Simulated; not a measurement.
## Li, fcc: geometry optimisation

Theory: DFT, PBE, plane waves (420 eV) with PAW, scalar-relativistic.

k-point mesh 12×12×12, Fermi-Dirac smearing 0.1 eV, no spin polarisation. Cell and atoms relax.

Starting structure:

```yaml
crystal:
  lattice:
    - [0.0, 2.2107204702, 2.2107204702]
    - [2.2107204702, 0.0, 2.2107204702]
    - [2.2107204702, 2.2107204702, 0.0]
  atoms:
    - { symbol: Li, position: [0.0, 0.0, 0.0] }
hamiltonian:
  xc: pbe
  pseudopotentials:
    kind: paw
    paw:
      Li: "pseudopotentials/Li.paw"
basis:
  ecutwfc: 420
  fft_grid_basis: typed
kpoints:
  mp_grid: { grid: [12, 12, 12], shift: [0, 0, 0] }
magnetization:
  spin_polarized: false
scf:
  occupations: { method: fermi_dirac, width: 0.1 }
relax:
  max_steps: 60
  f_tol: 0.01
  cell: {}
```

What cell does the relaxation end in?

Fm-3m with a = 4.321 Å; 20.17 Å³ per atom against 21.61 at the start (-6.7 %).

How much energy does the relaxation gain?

3.7 meV per atom.

Time and hardware: the PBE relaxation behind this took 4.2 s on one thread (processor not recorded). The program was a development build.
